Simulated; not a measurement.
# ZrTiSb2, a cell with a point defect

```yaml
crystal:
  lattice:
    - [1.98679, 3.59193, -0.07608]
    - [-2.11714, 3.66719, -0.07295]
    - [-0.00477, -0.13098, 6.58308]
  atoms:
    - { symbol: Ti, position: [0.33350, 0.34781, 0.27001] }
    - { symbol: Zr, position: [0.67211, 0.61348, 0.75046] }
    - { symbol: Sb, position: [0.96692, 0.01476, 0.00613] }
    - { symbol: Sb, position: [0.02981, 0.98686, 0.51766] }
```

The numbers come from plane-wave PAW DFT: LDA, no spin polarisation, 420 eV, 5×5×3 (shifted by 0.5, 0.5, 0.5 steps) k points, fermi-dirac occupations (width 0.0252 eV). Nothing was relaxed.

- Electronic structure: It is a metal, with about 4.4 states/eV a cell as the mean within 0.25 eV of the Fermi level, mostly Ti d (55 %), Zr d (27 %) and Sb p (12 %).
- Formation energy: -0.19 eV an atom against the elements' usual phases (free molecules for gases, crystals otherwise, with no correction for O₂ or N₂), so it is bound against them; other compounds may still compete. Relaxing would lower it.
- Contacts: Zr–Sb at 2.72 Å: least valence density 0.40 e/Å³ and ELF 0.37 there. Ti–Sb at 2.81 Å: least valence density 0.28 e/Å³ and ELF 0.33 there. Sb–Sb at 3.23 Å: least valence density 0.21 e/Å³ and ELF 0.32 there. Both are smooth PAW fields, read partly inside the augmentation spheres.
- Charges: Bader charges in e: Zr +1.20, Ti +1.10, Sb -1.19 to -1.12. In the mean Zr gives up most and Sb takes most.
- Forces: The largest is on Sb4: 2.21 eV/Å, components (-0.34, -1.00, -1.94). It makes 139° with the line to a nearest neighbour, Zr2 at 2.72 Å, pointing away from it.
- Stress: The pressure is -4.8 GPa (compression positive), so with the atoms held at these fractions the cell would first shrink; the forces are large, so a full relaxation may end otherwise. The principal stresses -9.6, -3.5, -1.2 GPa differ, so its shape would change too.

Origin: a cell with a point defect, so it need not be a known compound. Caveats: the k mesh is coarse if the cell is a metal; atoms or cell far from equilibrium.

Cost: the run behind this (4 atoms in its input) took 19 s of wall time on 2 threads (processor not recorded). The program was a development build.
